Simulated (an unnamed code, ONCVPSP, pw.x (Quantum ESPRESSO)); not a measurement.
## Equation-of-state test of one ONCV potential (magnesium)

- Element: Mg (Z = 12)
- Generator: ONCVPSP 4.0.1.1 (patched build)
- Type: optimised norm-conserving Vanderbilt (ONCV)
- Functional: PBE
- Relativity: scalar-relativistic
- Frozen core: [Ne]
- Valence charge: 2
- Reference configuration: 3s2
- Partial waves: 3s: rc 2.10 bohr, ncon 4, nbas 9, qcut 3.1 1/bohr, 1 projector; p scattering state at 0.17 Ha: rc 1.85 bohr, ncon 4, nbas 7, qcut 4.1 1/bohr, 1 projector; d scattering state at 0.36 Ha: rc 1.85 bohr, ncon 4, nbas 7, qcut 5 1/bohr, local
- Local potential: the d channel
- Core correction: Teter function, fcfact 6.8, rcfact 1.3

Crystal test: fcc Mg in pw.x 7.5, no spin, 13³ k-points, Fermi–Dirac smearing 0.01 Ry, cutoffs 50/200 Ry. The lattice is a test structure that the element need not adopt, and mesh and smearing are coarse.

pw.x input:

```
&control
  calculation='scf', prefix='x', pseudo_dir='./', outdir='./tmp', tstress=.true., disk_io='low'
/
&system
  ibrav=0, nat=1, ntyp=1, ecutwfc=50, ecutrho=200, nbnd=8,
  occupations='smearing', smearing='fd', degauss=0.01
/
&electrons
  conv_thr=1e-09, mixing_beta=0.4, electron_maxstep=70
/
ATOMIC_SPECIES
Mg 1.0 Mg.UPF
CELL_PARAMETERS angstrom
  0.00000000 2.26363734 2.26363734
  2.26363734 0.00000000 2.26363734
  2.26363734 2.26363734 0.00000000
ATOMIC_POSITIONS crystal
Mg 0.0000 0.0000 0.0000
K_POINTS automatic
13 13 13 0 0 0
```

```bash
pw.x < Mg.scf.in > Mg.scf.out
```

Question: How does the run end?

Answer: It converges; the pressure is -1.22 GPa against -0.07 GPa from all-electron LAPW. This is a poor potential for the solid. The generator flags a localised state at positive energy (s at 16 eV). Atomic configuration tests: 1 of 4 tests not solved or not reliable. The log shows:

```
Message from routine setup:
     using ibrav=0 with symmetry is DISCOURAGED, use correct ibrav instead
     lattice parameter (alat)  =       6.0495  a.u.
     unit-cell volume          =     156.5479 (a.u.)^3
     number of electrons       =         2.00
     number of Kohn-Sham states=            8
     kinetic-energy cutoff     =      50.0000  Ry
     charge density cutoff     =     200.0000  Ry
     scf convergence threshold =      1.0E-09
     Exchange-correlation= PBE
     number of k points=    84  Fermi-Dirac smearing, width (Ry)=  0.0100
     iteration #  1     ecut=    50.00 Ry     beta= 0.40
     total energy              =      -2.22844861 Ry
     estimated scf accuracy    <       0.00424084 Ry
     iteration #  2     ecut=    50.00 Ry     beta= 0.40
     total energy              =      -2.22819809 Ry
     estimated scf accuracy    <       0.00147394 Ry
     iteration #  3     ecut=    50.00 Ry     beta= 0.40
     total energy              =      -2.22822018 Ry
     estimated scf accuracy    <       0.00000124 Ry
     iteration #  4     ecut=    50.00 Ry     beta= 0.40
     total energy              =      -2.22822077 Ry
     estimated scf accuracy    <       0.00000019 Ry
     iteration #  5     ecut=    50.00 Ry     beta= 0.40
     the Fermi energy is     3.4907 ev
!    total energy              =      -2.22822077 Ry
     estimated scf accuracy    <          6.4E-10 Ry
     smearing contrib. (-TS)   =      -0.00201990 Ry
     The total energy is F=E-TS. E is the sum of the following terms:
     one-electron contribution =       1.27737492 Ry
     hartree contribution      =       0.00447416 Ry
     xc contribution           =      -1.36441634 Ry
     ewald contribution        =      -2.14363362 Ry
     convergence has been achieved in   5 iterations
          total   stress  (Ry/bohr**3)                   (kbar)     P=      -12.24
```

Timing: one of the runs behind this, made with ONCVPSP, took 2.2 s (wall time) on one thread of Arm Neoverse V1. Command: `oncvpsp.x < Mg.dat > Mg.out`. The host was shared with other jobs.
